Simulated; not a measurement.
# A free layer of TaO2

An exercise on one series of results from a longer session: the logs are not shown, and one member is left open.

Program: an electronic-structure code. Level of theory: DFT PBE+D3(BJ), scalar-relativistic, plane waves, PAW. These are calculated values, not measurements.

2 further runs of the same task are left out: 2 set aside as unsound or not needed.

### The structure to begin with

Symmetry: P-3m1, No. 164, trigonal system. The conventional cell has a = 3.029 Å, b = 3.029 Å, c = 32.000 Å, α = 90.00°, β = 90.00°, γ = 120.00°. Ta (site symmetry -3m) is surrounded by 6 O at 2.08 Å. Around O (site symmetry 3m) lie 3 Ta at 2.08 Å.

Coordinates:

```
Ta O
1.0
     3.02906    0.00000    0.00000
    -1.51453    2.62325    0.00000
     0.00000    0.00000   32.00000
Ta O
1 2
Direct
  0.00000 0.00000 0.50000
  0.33333 0.66667 0.53521
  0.66667 0.33333 0.46479
```

This is the layer as relaxed in an earlier run (-11069.4933 eV a cell), work function 5.12 eV.

Set-up of the first run:

Along c the cell is not periodic, so the sheet has no images above or below.

input.yaml

```yaml
crystal:
  lattice:
    - [3.0290624589, 0.0, 0.0]
    - [-1.5145312294, 2.623245039, 0.0]
    - [0.0, 0.0, 32.0]
  atoms:
    - { symbol: Ta, position: [0.0, 0.0, 0.5] }
    - { symbol: O, position: [0.3333333333, 0.6666666667, 0.5352124012] }
    - { symbol: O, position: [0.6666666667, 0.3333333333, 0.4647875988] }
  periodic: [true, true, false]
basis:
  ecutwfc: 420
kpoints:
  mp_grid: { grid: [15, 15, 1] }
  band_path:
    path:
      - [0, 0, 0]
      - [0.5, 0, 0]
      - [0.333333333333, 0.333333333333, 0]
      - [0, 0, 0]
    npoints: 16
hamiltonian:
  xc: pbe
  dispersion: d3bj
scf:
  occupations: { method: gaussian, width: 0.1 }
output:
  forces: true
  stress: true
  eigenvalues: true
  populations: true
  dos: { projected: true, de: 0.02, nscf_kmesh: { grid: [30, 30, 1] } }
  bader: true
```

Among the steps run: Electronic structure of the layer; Biaxial strain: +2 %; Biaxial strain: -2 %; +4 % Biaxial strain; -4 % Biaxial strain; +7 % Biaxial strain.

One table of the session follows, with a row left open; its other results are not shown here.

| strain (%) | energy (meV/cell) | thickness (Å) |
| --- | --- | --- |
| -4 | 167.4 | 2.376 |
| -2 | ? | ? |
| 0 | 0.0 | 2.254 |
| +2 | 37.1 | 2.185 |
| +4 | 133.4 | 2.110 |
| +7 | 369.3 | 1.970 |

Estimate the missing values for strain (%) = -2.

Worked estimate for «energy (meV/cell)». A straight line through the neighbours (-4, 167.4) and (0, 0.0) gives 167.4 + (0.0 − 167.4) × (-2 + 4) / (0 + 4) = 83.7; a parabola fitted to 3 rows on both sides gives 43.4.

**Answer.** energy (meV/cell): 38.1; thickness (Å): 2.316. In «energy (meV/cell)» the line misses by +45.6 and the parabola by +5.3.

To keep in mind: Spin polarisation is off in the runs that give these values; a magnetic solution could lie lower. Warnings in the runs' records: stress scf threshold loose.

Timing: 8 of the runs behind this (inputs of 3 atoms) took 25 to 72 s of wall time each (median 31 s), on one thread of Intel Xeon Platinum 8259CL (Skylake/Cascade Lake), where recorded. Of these: PBE+D3(BJ) relaxation (5 runs), 29 to 42 s each; PBE+D3(BJ) single point, 55 s; PBE+D3(BJ) cell relaxation, 72 s. Launch command of the longest: `dft run input.yaml --threads 1 --pin off --max-ram 2560MiB --backend cpu --events-out ev --progress --plain --runs-dir out`. Each time covers all that its run computed. Some hosts were shared, and the program was a development build.
